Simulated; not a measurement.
Computed with an electronic-structure code, DFT PBE, scalar-relativistic, plane waves, PAW. All cells share a 420 eV cutoff and Γ-centred k meshes spaced at most about 0.3 Å⁻¹ (about 0.25 or finer for metals, 2π included). No spin polarisation.

Temperature and zero-point effects are left out.

Compare these two cells of Sc2BSb3, each relaxed at this level.

1.

```xyz
6
Lattice="6.3037 0.0000 0.0000 -3.1518 5.4591 0.0000 0.0000 0.0000 4.5565" Properties=species:S:1:pos:R:3 pbc="T T T"
Sc    0.0000    3.6394    0.0000
Sc    3.1518    1.8197    0.0000
B     0.0000    0.0000    0.0000
Sb    3.1518    0.0000    2.2783
Sb   -1.5759    2.7296    2.2783
Sb    1.5759    2.7296    2.2783
```

2.

```xyz
6
Lattice="3.7140 0.0000 0.0000 0.0000 3.7140 0.0000 0.0000 0.0000 9.0489" Properties=species:S:1:pos:R:3 pbc="T T T"
Sc    1.8570    0.0000    2.2023
Sc    0.0000    1.8570    6.8465
B     0.0000    0.0000    0.0000
Sb    1.8570    0.0000    5.4431
Sb    0.0000    1.8570    3.6058
Sb    1.8570    1.8570    0.0000
```

Question: Which form is favoured at zero pressure, and by what margin per atom?

Answer: Cell 2 is lower, by 0.53 eV/atom. Cell 1 has space group P6/mmm (No. 191), 26.1 Å³/atom and no gap on its mesh; cell 2 has space group P-4m2 (No. 115), 20.8 Å³/atom and no gap. Counting B or Sb atoms around Sc (for each partner element, those within 1.25 times its shortest distance or 1.15 times the sum of covalent radii, where it is the nearest in units of that sum or under 1.3), cell 1 has Sc 6 and cell 2 has Sc 9. The denser one is the lower, and pressure would at first widen the difference. In cell 1, around Sc lie 6 Sb at 2.92 Å, 3 Sc at 3.64 Å and 3 B at 3.64 Å; B has 6 Sc at 3.64 Å and 12 Sb at 3.89 Å (long contacts); Sb is surrounded by 4 Sc at 2.92 Å, 4 Sb at 3.15 Å and 4 B at 3.89 Å. In cell 2, around Sc lie 2 B at 2.88 Å, 6 Sb at 2.88–2.98 Å, 1 Sb at 3.24 Å and 4 Sc at 3.71 Å; B is surrounded by 4 Sb at 2.63 Å and 4 Sc at 2.88 Å; around Sb on a site of symmetry 2mm lie 4 Sc at 2.98 Å, 4 Sb at 3.21 Å and 1 Sc at 3.24 Å; 1 more site not described. Both come from invented guesses.

Spin–orbit coupling, which can matter for Sb, is left out. Cells relaxed within their symmetry can be saddle points.
